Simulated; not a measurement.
**Energy ranking of Ti3NO2 structures**

All numbers below come from DFT PBE, scalar-relativistic, plane waves, PAW. Settings: cutoff 420 eV, Γ-centred meshes spaced at most about 0.3 Å⁻¹, and about 0.25 Å⁻¹ or finer for metals (2π included), Gaussian smearing. Cells run with spin keep no moment; the others have no spin polarisation.

The zero of energy is the elements' standard structures at the same level (N₂, O₂ as molecules); no fitted shifts are applied.

All energies are static (0 K, no zero-point motion). Only the structures computed here compete, so a lower one can exist. In P-3m1, P-62m an odd number of electrons in the primitive cell allows no gap without spin; a larger cell or a magnetic state could open one. A magnetic state wasn't ruled out in cells without spin, among them P2_1/m.

Invented guesses were relaxed alike, and ends that match in structure were merged. ΔE counts from the first row. Coordination counts N or O atoms around Ti (for each partner element, those within 1.25 times its shortest distance or 1.15 times the sum of covalent radii, where it is the nearest in units of that sum or under 1.3). The ends were matched against large subsets of the Crystallography Open Database and the Materials Project, so a missing match doesn't prove that a structure is unreported.

```json
{"#": "1", "reached from": "a relaxed cell, shaken at random and relaxed again", "type and space group": "P2_1/m (No. 11)", "atoms": "12", "Å³/atom": "9.8", "coordination": "Ti 6", "ΔE (meV/atom)": "0", "gap on mesh (eV)": "0.00", "in databases": "no match"}
{"#": "2", "reached from": "N and O ordered on rock salt sites", "type and space group": "P-3m1 (No. 164)", "atoms": "6", "Å³/atom": "9.8", "coordination": "Ti 6", "ΔE (meV/atom)": "25", "gap on mesh (eV)": "0.00", "in databases": "no match"}
{"#": "3", "reached from": "N and O ordered on tungsten carbide sites", "type and space group": "P-62m (No. 189)", "atoms": "6", "Å³/atom": "9.8", "coordination": "Ti 6", "ΔE (meV/atom)": "42", "gap on mesh (eV)": "0.00", "in databases": "no match"}
{"#": "4", "reached from": "N and O ordered on tungsten carbide sites", "type and space group": "P-6m2 (No. 187)", "atoms": "6", "Å³/atom": "9.8", "coordination": "Ti 6", "ΔE (meV/atom)": "52", "gap on mesh (eV)": "0.00", "in databases": "no match"}
```

The lowest: Space group P2_1/m (No. 11), monoclinic, a = 5.229 Å, b = 2.968 Å, c = 7.601 Å, β = 91.4°. Ti on its first site is surrounded by 3 N at 2.06–2.08 Å, 3 O at 2.19–2.31 Å and 9 Ti at 2.86–3.06 Å; around Ti on its second site lie 3 N at 2.06–2.08 Å, 3 O at 2.16–2.22 Å and 7 Ti at 2.80–2.97 Å; around Ti on its third site lie 5 O at 2.12–2.16 Å, 1 O at 2.31 Å and 2 Ti at 2.68 Å; around N lie 6 Ti at 2.06–2.08 Å; O on its first site has 6 Ti at 2.12–2.19 Å; 1 more site not described. Its energy over the elements is −2.17 eV/atom. It lies below the elements, which doesn't yet make it stable against other compounds or structures. An observed structure of this formula, if there is one, may be missing.

```
Ti N O
1.0
     5.22883    0.00000    0.00000
     0.00000    2.96799    0.00000
    -0.18281    0.00000    7.59903
Ti N O
6 2 4
Direct
  0.08357 0.75000 0.34890
  0.57286 0.25000 0.35339
  0.21300 0.25000 0.00684
  0.78700 0.75000 0.99316
  0.91643 0.25000 0.65110
  0.42714 0.75000 0.64662
  0.24569 0.25000 0.50325
  0.75431 0.75000 0.49675
  0.89324 0.25000 0.17948
  0.42261 0.75000 0.15940
  0.10676 0.75000 0.82052
  0.57739 0.25000 0.84060
```

The second: Space group P-3m1 (No. 164), trigonal, a = 2.974 Å, c = 7.690 Å. Ti on a site of symmetry 3m has 3 N at 2.06 Å, 3 O at 2.20 Å and 9 Ti at 2.86–2.97 Å; around Ti on a site of symmetry -3m lie 6 O at 2.17 Å; N is surrounded by 6 Ti at 2.06 Å; O has 6 Ti at 2.17–2.20 Å. Counting N or O atoms around Ti, the first and the second both have Ti 6. The first is the arrangement of the second in a distorted form. Shaken at random and relaxed again, row 2 falls into row 1, 25 meV/atom lower, so it is a saddle point or a shallow minimum. Cells without such a test can be saddle points. Some candidate types were left out of the draw beforehand, so a known form may be missing.

The ranking favours an arrangement derived from rock salt, and its distortion gains energy with essentially no change in volume, so denser packing isn't the cause. The clearest change is at the titanium bound only to oxygen, which gains two titanium neighbours at 2.68 Å, well inside the parent's in-plane repeat of 2.974 Å. Formal charges leave d electrons on titanium, and direct overlap of t2g orbitals across shared octahedral edges probably drives this pairing into zigzag chains. The zero gap fits such partly filled d bands, so the distortion strengthens metal–metal bonding without making an insulator.

Ti–N contacts are shorter than Ti–O contacts although nitride is the larger ion, which suggests stronger covalent p–d bonding and the pull of its higher charge. The cells started from tungsten carbide sites lie higher, but only slightly above the undistorted rock salt order. Real titanium oxynitrides typically have rock salt lattices with mixed anions and vacancies, and these fully occupied, ordered cells don't test whether such disorder would win.
